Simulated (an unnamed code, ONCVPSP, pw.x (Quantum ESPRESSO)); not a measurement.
**Equation-of-state test of one ONCV potential (molybdenum)**

```
Element                 : Mo (Z = 42)
Generator               : ONCVPSP 4.0.1.1 (patched build)
Type                    : optimised norm-conserving Vanderbilt (ONCV)
Functional              : PBE
Relativity              : scalar-relativistic
Frozen core             : [Ar] 3d10
Valence charge          : 14
Reference configuration : 4s2 4p6 4d5 (charge +1)
Partial waves           : 4s: rc 1.70 bohr, ncon 4, nbas 7, qcut 9.3 1/bohr, 2 projectors, debl 2.5 Ha; 4p: rc 1.45 bohr, ncon 5, nbas 9, qcut 11.2 1/bohr, 2 projectors, debl 0.8 Ha; 4d: rc 1.55 bohr, ncon 4, nbas 7, qcut 5.2 1/bohr, 1 projector
Local potential         : polynomial inside 1.25 bohr (lpopt 3, dvloc0 0 Ha)
Core correction         : Teter function, fcfact 4.75, rcfact 1.5
```

In the s channel the program set the typed energies aside and used -2.613, 0.250 Ha. In the p channel the program set the typed energies aside and used -1.664, 0.250 Ha.

Crystal test: fcc Mo in pw.x 7.5, no spin, 14³ k-points, Fermi–Dirac smearing 0.01 Ry, cutoffs 160/640 Ry. The reference is all-electron LAPW (unnamed code) with the same functional, mesh and smearing; V0 and B0 come from Birch–Murnaghan fits to the pressures at five volumes. Errors are pseudo minus all-electron; Δ is the rms difference of the E(V) curves that follow from these fits, minima aligned, over ±6 % about the mean V0. Mesh and smearing are coarse, so the numbers serve the comparison and aren't converged zero-temperature values; the lattice is a test structure that the element need not adopt.

All-electron: a0 = 4.005 Å (V0 = 16.06 Å³/atom), B0 = 235.3 GPa.

Q: How far does the potential miss the all-electron equation of state?

A: mean pressure error (GPa): +0.35; a0 (Å): 4.007; a0 error (%): +0.05; B0 error (%): +0.0; Δ (meV/atom): 1.2.

| V (Å³/atom) | P all-electron (GPa) | P pseudo (GPa) |
| --- | --- | --- |
| 15.226 | 13.93 | 14.34 |
| 15.626 | 6.76 | 7.15 |
| 16.027 | 0.44 | 0.79 |
| 16.428 | -5.13 | -4.82 |
| 16.828 | -10.04 | -9.77 |

Q: At the middle volume, how do free energy and pressure move when the wave cutoff is lowered (ecutrho kept at four times it)?

A:

```csv
cutoff (Ry),shift of F (meV/atom),shift of P (GPa)
72,+447.0,-19.97
96,+104.9,-1.99
128,+20.8,-1.41
```

The run at the middle volume (104 k-points, 10 iterations) took about 3.2 min on one core of a shared host (Neoverse-N1, 64 threads, 124 GiB, load 48).
